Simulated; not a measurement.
Theory: DFT PBE, scalar-relativistic, plane waves, PAW. All cells share a 420 eV cutoff and Γ-centred k meshes spaced about 0.3 Å⁻¹ or finer (0.25 for metals, 2π included). Collinear spin where magnetic atoms keep a moment.

These are static total energies at zero pressure.

Two relaxed structures of NaLaMnMoO6:

A. (ferromagnetic moments up to 3.9 μB) Space group Cm (No. 8), monoclinic, a = 9.956 Å, b = 5.763 Å, c = 5.524 Å, β = 123.4°. Na is surrounded by 4 O at 2.28 Å, 1 O at 2.46 Å, 1 O at 2.78 Å, 1 Mn at 3.25 Å, 1 La at 3.29 Å, 3 Mn at 3.54–3.73 Å, 3 La at 3.54–3.60 Å and 2 O at 3.70 Å; around La lie 5 O at 2.26–2.50 Å, 2 O at 3.16 Å, 1 Na at 3.29 Å, 1 Mo at 3.31 Å, 3 O at 3.31–3.33 Å, 2 O at 3.49 Å, 3 Mo at 3.54–3.65 Å, 3 Na at 3.54–3.60 Å and 2 Mn at 3.67 Å; Mn has 1 O at 2.05 Å, 4 O at 2.19–2.20 Å, 2 O at 3.07 Å, 1 Mo at 3.22 Å, 1 Na at 3.25 Å, 3 Na at 3.54–3.73 Å, 5 O at 3.55–3.65 Å, 3 Mo at 3.57–3.68 Å and 2 La at 3.67 Å; Mo has 6 O at 1.91–1.95 Å, 1 Mn at 3.22 Å, 1 La at 3.31 Å, 3 La at 3.54–3.65 Å and 3 Mn at 3.57–3.68 Å; O on a site of symmetry m has 1 Mo at 1.93 Å, 1 Mn at 2.05 Å, 4 O at 2.70–2.84 Å and 1 Na at 2.78 Å; 3 more sites not described.

B. (opposed, unequal moments up to 1.7 μB) Space group F-43m (No. 216), cubic, a = 7.725 Å. Na is surrounded by 12 O at 2.73 Å, 4 Mn at 3.35 Å, 4 Mo at 3.35 Å and 6 La at 3.86 Å; around La lie 12 O at 2.73 Å, 4 Mn at 3.35 Å, 4 Mo at 3.35 Å and 6 Na at 3.86 Å; Mn has 6 O at 1.91 Å, 4 Na at 3.35 Å and 4 La at 3.35 Å; Mo has 6 O at 1.96 Å, 4 La at 3.35 Å and 4 Na at 3.35 Å; around O lie 1 Mn at 1.91 Å, 1 Mo at 1.96 Å, 8 O at 2.69–2.77 Å, 2 La at 2.73 Å and 2 Na at 2.73 Å.

Question: Which form is favoured at zero pressure, and by what margin per atom?

Answer: B is lower, by 78 meV/atom. A has space group Cm (No. 8), 13.2 Å³/atom and a gap of 0.90 eV on its mesh; B has space group F-43m (No. 216), 11.5 Å³/atom and no gap. Counting O atoms around La, Mn, Mo and Na (those within 1.25 times the shortest such distance or 1.15 times the sum of covalent radii; a plus sign parts nearer from farther groups), A has Na 5+1, La 5, Mn 5, Mo 6 and B has Na 12, La 12, Mn 6, Mo 6. Their magnetic states differ too, which can make part of the margin. The denser one is the lower, and pressure would at first widen the difference. Both come from trial cells of a structure search, whose lowest cell (Cm, 11.6 Å³/atom) lies 14 meV/atom below the lower of the two.

Kohn–Sham gaps at this level usually fall short of measured ones. No Hubbard U is applied to the 3d shell of Mn. The magnetic state reached may not be the lowest. In such compounds a missing gap is often an artefact of a semilocal functional without U, since the open shell pins the Fermi level. B has imaginary phonons (to 134i cm⁻¹), so it is a saddle point at this level. Other cells relaxed within their symmetry can be saddle points. Some candidate types were left out of the draw beforehand, so a known form may be missing.

Wall-clock times, where recorded: PBE phonon run, 2.5 min on 7 threads; PBE cell relaxation (3 runs, 10 atoms), 2 to 11 min each on 1 to 8 threads. They ran on AMD EPYC 9R45 (Zen 5). Launch command of the longest: `dft run input.yaml --threads 1 --pin off --max-ram 2560MiB --backend cpu --events-out ev --progress --plain --runs-dir out`. Each time covers all that its run computed. The hosts were shared, so the times are rough. The program was a development build.
